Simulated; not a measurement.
Ribbons are cut from the relaxed TiO2 monolayer (P-3m1, bond 1.98 Å, gap on the mesh 2.73 eV); N counts dimer lines (armchair) or zigzag chains, and the edge energy is per length, the mean of both edges over the sheet.

Method: DFT PBE, scalar-relativistic, plane waves, PAW.

Plane waves to 420 eV, a k mesh through Γ of 1×1×18 on the computed 12-atom cell and Gaussian smearing (0.05 eV); collinear spin from starting moments 1 0 0 -1 1 0 0 0 0 0 0 -1 μB.

Start (zigzag, N = 4, edge spins started opposed):

```yaml
crystal:
  lattice:
    - [18.50000, 0.00000, 0.00000]
    - [0.00000, 11.20000, 0.00000]
    - [0.00000, 0.00000, 2.98950]
  atoms:
    - { symbol: Ti, position: [0.29008, 0.50000, 0.50000] }
    - { symbol: Ti, position: [0.43003, 0.50000, 0.00000] }
    - { symbol: Ti, position: [0.56997, 0.50000, 0.50000] }
    - { symbol: Ti, position: [0.70992, 0.50000, 0.00000] }
    - { symbol: O, position: [0.24343, 0.58614, 0.00000] }
    - { symbol: O, position: [0.38338, 0.58614, 0.50000] }
    - { symbol: O, position: [0.52332, 0.58614, 0.00000] }
    - { symbol: O, position: [0.66327, 0.58614, 0.50000] }
    - { symbol: O, position: [0.33673, 0.41386, 0.00000] }
    - { symbol: O, position: [0.47668, 0.41386, 0.50000] }
    - { symbol: O, position: [0.61662, 0.41386, 0.00000] }
    - { symbol: O, position: [0.75657, 0.41386, 0.50000] }
```

Q: Relax it.

A: The free energy falls by 128 meV/atom.

```
edge energy (eV/Å)               : 0.156
period (Å)                       : 2.970
gap on the mesh (eV)             : 3.29
size of the moment (μB per cell) : 0.00
```

Relaxed structure:
```yaml
crystal:
  lattice:
    - [18.50000, 0.00000, 0.00000]
    - [0.00000, 11.20000, 0.00000]
    - [0.00000, 0.00000, 2.97003]
  atoms:
    - { symbol: Ti, position: [0.29264, 0.52655, 0.50000] }
    - { symbol: Ti, position: [0.42727, 0.48033, 0.00000] }
    - { symbol: Ti, position: [0.57273, 0.51967, 0.50000] }
    - { symbol: Ti, position: [0.70736, 0.47345, 0.00000] }
    - { symbol: O, position: [0.24331, 0.57929, 0.00000] }
    - { symbol: O, position: [0.38361, 0.58980, 0.50000] }
    - { symbol: O, position: [0.52439, 0.58843, 0.00000] }
    - { symbol: O, position: [0.66361, 0.58632, 0.50000] }
    - { symbol: O, position: [0.33639, 0.41368, 0.00000] }
    - { symbol: O, position: [0.47561, 0.41157, 0.50000] }
    - { symbol: O, position: [0.61639, 0.41020, 0.00000] }
    - { symbol: O, position: [0.75669, 0.42071, 0.50000] }
```

The run took 120 s on 4 threads of AMD EPYC 9R45 96-Core Processor (Zen 5) (shared host), peak memory 1.6 GiB.